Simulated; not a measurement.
These are results of an electronic-structure code, DFT PBE, scalar-relativistic, plane waves, PAW, not measurements. Settings: cutoff 420 eV, Γ-centred meshes spaced at most about 0.3 Å⁻¹, and about 0.25 Å⁻¹ or finer for metals (2π included), Gaussian smearing. Spin is collinear in cells that carry moments; the others ran without spin or lost their moments.

Temperature and zero-point effects are left out.

Compare these two cells of AlVC4N4, each relaxed at this level.

1. (parallel moments up to 1.8 μB)

```cif
data_structure
_symmetry_space_group_name_H-M 'P-43m'
_symmetry_Int_Tables_number 215
_cell_length_a 5.9164
_cell_length_b 5.9164
_cell_length_c 5.9164
_cell_angle_alpha 90.000
_cell_angle_beta 90.000
_cell_angle_gamma 90.000
_cell_volume 207.10
loop_
_atom_site_label
_atom_site_type_symbol
_atom_site_symmetry_multiplicity
_atom_site_Wyckoff_symbol
_atom_site_fract_x
_atom_site_fract_y
_atom_site_fract_z
_atom_site_occupancy
Al1 Al 1 a 0.00000 0.00000 0.00000 1
V1 V 1 b 0.50000 0.50000 0.50000 1
C1 C 4 e 0.19155 0.19155 0.19155 1
N1 N 4 e 0.30653 0.30653 0.30653 1
```

2. (no moments)

```cif
data_structure
_symmetry_space_group_name_H-M 'P-43m'
_symmetry_Int_Tables_number 215
_cell_length_a 5.7874
_cell_length_b 5.7874
_cell_length_c 5.7874
_cell_angle_alpha 90.000
_cell_angle_beta 90.000
_cell_angle_gamma 90.000
_cell_volume 193.85
loop_
_atom_site_label
_atom_site_type_symbol
_atom_site_symmetry_multiplicity
_atom_site_Wyckoff_symbol
_atom_site_fract_x
_atom_site_fract_y
_atom_site_fract_z
_atom_site_occupancy
Al1 Al 1 b 0.50000 0.50000 0.50000 1
V1 V 1 a 0.00000 0.00000 0.00000 1
C1 C 4 e 0.19808 0.19808 0.19808 1
N1 N 4 e 0.31652 0.31652 0.31652 1
```

Task: Which arrangement of the elements on these sites is preferred, and by what margin?

Result: Cell 2 is lower, by 72 meV/atom. The two share one framework of sites and differ in which element sits where. Cell 1 has space group P-43m (No. 215), 20.7 Å³/atom and no gap on its mesh; cell 2 has space group P-43m (No. 215), 19.4 Å³/atom and a gap of 0.12 eV. The shortest distance is 1.18 Å (C–N) in cell 1 and 1.19 Å (C–N) in cell 2. Their magnetic states differ too. The denser one is the lower, and pressure would at first widen the difference. Even the lower one lies +0.17 eV/atom against the reference forms of the elements (uncorrected), so neither is stable at this level. In cell 1, Al is surrounded by 4 C at 1.96 Å; V has 4 N at 1.98 Å; C is surrounded by 1 N at 1.18 Å and 1 Al at 1.96 Å; N has 1 C at 1.18 Å and 1 V at 1.98 Å. In cell 2, Al is surrounded by 4 N at 1.84 Å; V has 4 C at 1.99 Å; C is surrounded by 1 N at 1.19 Å and 1 V at 1.99 Å; N is surrounded by 1 C at 1.19 Å and 1 Al at 1.84 Å. Both come from invented guesses.

Kohn–Sham gaps at this level usually fall short of measured ones. In such compounds of V a zero gap at this level may well be an artefact, since no Hubbard U is applied. Another magnetic order may lie lower. Cells relaxed within their symmetry can be saddle points.
